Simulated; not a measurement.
**CdO: a single-point run**

Aim: a sound single-point run of CdO. The structure is shown as the input types it. The cell is built on a prototype (zincblende) and needn't be the phase found in nature.

Program: an electronic-structure code. Level of theory: density functional or hybrid calculation with the settings of its input, plane waves (as first typed). These are calculated values, not measurements.

1 further run of the same task is left out (it didn't finish).

## (1) The starting structure

Symmetry: F-43m, No. 216, cubic system. The conventional cell has a = 5.071 Å, b = 5.071 Å, c = 5.071 Å, α = 90.00°, β = 90.00°, γ = 90.00°. Cd (site symmetry -43m) is surrounded by 4 O at 2.20 Å. Around O (site symmetry -43m) lie 4 Cd at 2.20 Å.

As a file:

```
Cd O
1.0
     0.00000    2.53572    2.53572
     2.53572    0.00000    2.53572
     2.53572    2.53572    0.00000
Cd O
1 1
Direct
  0.00000 0.00000 0.00000
  0.25000 0.25000 0.25000
```

## (2) Input and run

File input.yaml:

```yaml
crystal:
  lattice:
    - [0.0, 2.535717771, 2.535717771]
    - [2.535717771, 0.0, 2.535717771]
    - [2.535717771, 2.535717771, 0.0]
  atoms:
    - { symbol: Cd, position: [0.0, 0.0, 0.0] }
    - { symbol: O, position: [0.25, 0.25, 0.25] }
kpoints:
  mp_grid: { grid: [4, 4, 4] }
hamiltonian:
  xc: hse06
scf:
  occupations: { method: fermi_dirac, width: 0.02 }
  n_extra_bands: 4
  max_iter: 51
output:
  forces: true
  stress: true
  eigenvalues: true
basis:
  ecutwfc: 80
```

Run with:

```sh
dft run input.yaml --threads 4 --pin off --max-ram 3686MiB --backend cpu --events-out ev --progress --plain --runs-dir out
```

What happens when this is run?

The program finished normally, with warnings (cutoff below recommended, filled band counts differ across k points, stress exchange threshold loose). It gives a pressure of -240 GPa, which is large.

In the input, basis.ecutwfc is 80. With so few plane waves the basis is incomplete by a wide margin. The potentials' recommended cutoff is 420 eV.

To check: delete basis.ecutwfc (the default then holds).

Time and hardware: of two timed runs behind this (inputs of 2 atoms), the shorter took 1.3 s of wall time and the longer 3 s, on 4 threads (processor not recorded). Among them: HSE06 single point, 3 s. The program was a development build.
